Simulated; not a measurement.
A crystal relaxed with r2SCAN in a PAW code has space group R3m:H (No. 160) and a = 4.434 Å, c = 43.448 Å.

```csv
atom,site,x,y,z
Al,3a,0.0000,0.0000,0.0020
Al,3a,0.6667,0.3333,0.0834
Al,3a,0.3333,0.6667,0.1649
Xx,3a,0.0000,0.0000,0.2495
Sb,3a,0.6667,0.3333,0.0217
Sb,3a,0.3333,0.6667,0.1032
Sb,3a,0.0000,0.0000,0.1845
Sb,3a,0.6667,0.3333,0.2741
```

With r2SCAN the valence top lies at Γ and the conduction bottom at F, 1.16 eV higher; the smallest vertical gap, at Γ, is 1.20 eV. The lowest empty level at Γ lies only 37 meV higher, so the place of the conduction bottom isn't settled. The HSE06 gap is indirect, 1.44 eV (Γ to F), below the direct gap of 1.45 eV at Γ. Least and direct gap differ so little that the kind isn't settled. The lowest empty level at Γ lies only 18 meV higher, so the place of the conduction bottom isn't settled. Meshes: r2SCAN 6×6×6, HSE06 4×4×4.

Question: Which element is Xx?
A. Ga
B. In
C. B
D. Tl

Answer: B. Xx is In: Al3InSb4, ordered on the zincblende lattice (R3m) with 8 atoms a cell. Al is surrounded by 4 Sb at 2.66–2.70 Å; Al is surrounded by 4 Sb at 2.68–2.70 Å; In is surrounded by 4 Sb at 2.77–2.83 Å; Sb is surrounded by 4 Al at 2.68–2.70 Å; Sb is surrounded by 3 Al at 2.70 Å and 1 In at 2.83 Å; Sb is surrounded by 1 Al at 2.66 Å and 3 In at 2.77 Å.

No spin polarisation. The prototype was imposed, so other structures may be more stable.

Spin-orbit coupling is left out, which matters wherever the heavy atoms make up the band edges.

Timing: 6 timed runs behind this (inputs of 8 atoms) took 7.8 s to 3.1 min of wall time each (median 34 s), on 4 threads of Intel Xeon 6975P-C (Granite Rapids). Of these: r2SCAN single point, 9.7 s; r2SCAN relaxation, 45 s; HSE06 single point, 3.1 min. Each time covers all that its run computed. The hosts were shared, so the times are rough. The program was a development build.
